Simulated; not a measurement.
Computed with an electronic-structure code, DFT PBE, scalar-relativistic, plane waves, PAW. All cells share a 420 eV cutoff and Γ-centred k meshes spaced at most about 0.3 Å⁻¹ (about 0.25 or finer for metals, 2π included). No spin polarisation.

All energies are static (0 K, no zero-point motion).

Two relaxed structures of Ga₃BSb₄:

1. Space group P-43m (No. 215), cubic, a = 5.979 Å. Around Ga lie 4 Sb at 2.67 Å; B is surrounded by 4 Sb at 2.38 Å; Sb has 1 B at 2.38 Å and 3 Ga at 2.67 Å.

2. Space group P-4m2 (No. 115), tetragonal, a = 4.202 Å, c = 12.126 Å. Around Ga on a site of symmetry 2mm lie 4 Sb at 2.64–2.65 Å; around Ga on a site of symmetry -4m2 lie 4 Sb at 2.65 Å; B is surrounded by 4 Sb at 2.43 Å; around Sb on its first site lie 4 Ga at 2.64–2.65 Å; Sb on its second site has 2 B at 2.43 Å and 2 Ga at 2.65 Å.

Question: Which form is favoured at zero pressure, and by what margin per atom?

Answer: Cell 1 is lower, by 16 meV/atom. Cell 1 has Ga and B ordered on zinc blende sites, space group P-43m (No. 215), 26.7 Å³/atom and no gap on its mesh; cell 2 has Ga and B ordered on zinc blende sites, space group P-4m2 (No. 115), 26.8 Å³/atom and no gap. Even the lower one lies +0.06 eV/atom against the reference forms of the elements (uncorrected), so neither is stable at this level. Both come from invented guesses.

The k mesh leaves some 4 meV/atom of noise in the energy of each metallic cell. Spin–orbit coupling, which can matter for Sb, is left out. Cells relaxed within their symmetry can be saddle points.
